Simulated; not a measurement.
The elements of this relaxed trial crystal are hidden behind letters.

```
lattice vectors (Å)
   6.3801    0.0000    0.0000
   0.0000    6.3801    0.0000
   0.0000    0.0000    4.6299
fractional positions
X 0.2620 0.2620 0.0850
X 0.7380 0.7380 0.0850
X 0.7380 0.2620 0.0850
X 0.2620 0.7380 0.0850
X 0.5000 0.0000 0.5879
X 0.0000 0.5000 0.5879
X 0.5000 0.5000 0.5923
Z 0.0000 0.0000 0.7864
```

Computed with an electronic-structure code, DFT PBE, scalar-relativistic, plane waves, PAW. The final run on the 8-atom cell used 420 eV, a Γ-centred 6×6×8 mesh, 0.10 eV smearing and no spin polarisation.

```
Space group                              : P4mm (No. 99)
Conventional cell                        : a = 6.380 Å, c = 4.630 Å
Volume per atom                          : 23.56 Å³
Density                                  : 2.19 g/cm³
Formation energy                         : −0.13 eV/atom
Gap on the 6×6×8 mesh of the 8-atom cell : 0 eV (a metal)
```

Energies are uncorrected and count from the elements' standard states at the same level.

Problem. X is an s-block element of period 3 and Z is a p-block element of period 4. Which elements are they?

Solution. X = Mg, Z = Se, so the formula is Mg7Se. Density times volume gives a mean mass of 2.19 × 23.56/1.6605 = 31.1 u per atom, and this set has 31.1 u. Mg on a site of symmetry m is surrounded by 1 Se at 2.74 Å and 10 Mg at 3.04–3.34 Å; Mg on a site of symmetry 2mm is surrounded by 10 Mg at 3.19–3.24 Å and 2 Se at 3.32 Å; Se is surrounded by 4 Mg at 2.74 Å and 4 Mg at 3.32 Å; 1 more site not described. Other sets within the hints have nearly the same mass, so mass alone doesn't settle it; this one was computed.

A later test with randomly moved atoms came back to the same energy, though modes that don't fit the test's cell weren't probed. Another cell of the same search, in Fm-3m, lies 27 meV/atom lower, so this cell isn't the stable form at this level.

Time and hardware: 3 of the runs behind this (PBE cell relaxation; inputs of 8 atoms) took 11 to 95 s of wall time each, on one thread of Intel Xeon 6975P-C (Granite Rapids). Launch command: `dft run input.yaml --threads 1 --pin off --max-ram 2560MiB --backend cpu --events-out ev --progress --plain --runs-dir out`. The hosts were shared, and the program was a development build.
